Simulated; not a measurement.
All numbers below come from DFT PBE, scalar-relativistic, plane waves, PAW. All cells share a 420 eV cutoff and Γ-centred k meshes spaced at most about 0.3 Å⁻¹ (about 0.25 or finer for metals, 2π included). No spin polarisation in the final relaxations.

All energies are static (0 K, no zero-point motion). All come from trial cells, and lower structures may exist.

Question: Which of these relaxed structures of TiW3N4 is the lowest in energy?
A.

```cif
data_structure
_symmetry_space_group_name_H-M 'P-6m2'
_symmetry_Int_Tables_number 187
_cell_length_a 5.7496
_cell_length_b 5.7496
_cell_length_c 2.8327
_cell_angle_alpha 90.000
_cell_angle_beta 90.000
_cell_angle_gamma 120.000
_cell_volume 81.10
loop_
_atom_site_label
_atom_site_type_symbol
_atom_site_symmetry_multiplicity
_atom_site_Wyckoff_symbol
_atom_site_fract_x
_atom_site_fract_y
_atom_site_fract_z
_atom_site_occupancy
Ti1 Ti 1 b 0.00000 0.00000 0.50000 1
W1 W 3 k 0.99813 0.49907 0.50000 1
N1 N 3 j 0.83350 0.66699 0.00000 1
N2 N 1 c 0.33333 0.66667 0.00000 1
```

B.

```cif
data_structure
_symmetry_space_group_name_H-M 'P-6m2'
_symmetry_Int_Tables_number 187
_cell_length_a 2.8702
_cell_length_b 2.8702
_cell_length_c 11.4116
_cell_angle_alpha 90.000
_cell_angle_beta 90.000
_cell_angle_gamma 120.000
_cell_volume 81.41
loop_
_atom_site_label
_atom_site_type_symbol
_atom_site_symmetry_multiplicity
_atom_site_Wyckoff_symbol
_atom_site_fract_x
_atom_site_fract_y
_atom_site_fract_z
_atom_site_occupancy
Ti1 Ti 1 b 0.00000 0.00000 0.50000 1
W1 W 1 a 0.00000 0.00000 0.00000 1
W2 W 2 g 0.00000 0.00000 0.25380 1
N1 N 2 i 0.66667 0.33333 0.87138 1
N2 N 2 i 0.66667 0.33333 0.37394 1
```

C.

```cif
data_structure
_symmetry_space_group_name_H-M 'Pm-3m'
_symmetry_Int_Tables_number 221
_cell_length_a 4.3235
_cell_length_b 4.3235
_cell_length_c 4.3235
_cell_angle_alpha 90.000
_cell_angle_beta 90.000
_cell_angle_gamma 90.000
_cell_volume 80.82
loop_
_atom_site_label
_atom_site_type_symbol
_atom_site_symmetry_multiplicity
_atom_site_Wyckoff_symbol
_atom_site_fract_x
_atom_site_fract_y
_atom_site_fract_z
_atom_site_occupancy
Ti1 Ti 1 b 0.50000 0.50000 0.50000 1
W1 W 3 d 0.00000 0.00000 0.50000 1
N1 N 3 c 0.50000 0.50000 0.00000 1
N2 N 1 a 0.00000 0.00000 0.00000 1
```

Answer: A. It has Ti and W ordered on tungsten carbide sites, space group P-6m2 (No. 187); the next, B, with Ti and W ordered on tungsten carbide sites, space group P-6m2 (No. 187), lies 54 meV/atom higher. Counting N atoms around Ti and W (those within 1.25 times the shortest such distance or 1.15 times the sum of covalent radii), the lowest and the next both have Ti 6, W 6.

These runs have no spin–orbit coupling, which can matter for W. Cells relaxed within their symmetry can be saddle points. Some candidate types were left out of the draw beforehand, so a known form may be missing.

Time and hardware: 3 of the runs behind this (PBE cell relaxation; inputs of 8 atoms) took 53 s to 4.7 min of wall time each, on one thread of Intel Xeon Platinum 8259CL (Skylake/Cascade Lake). Launch command: `dft run input.yaml --threads 1 --pin off --max-ram 2560MiB --backend cpu --events-out ev --progress --plain --runs-dir out`. The hosts were shared, and the program was a development build.
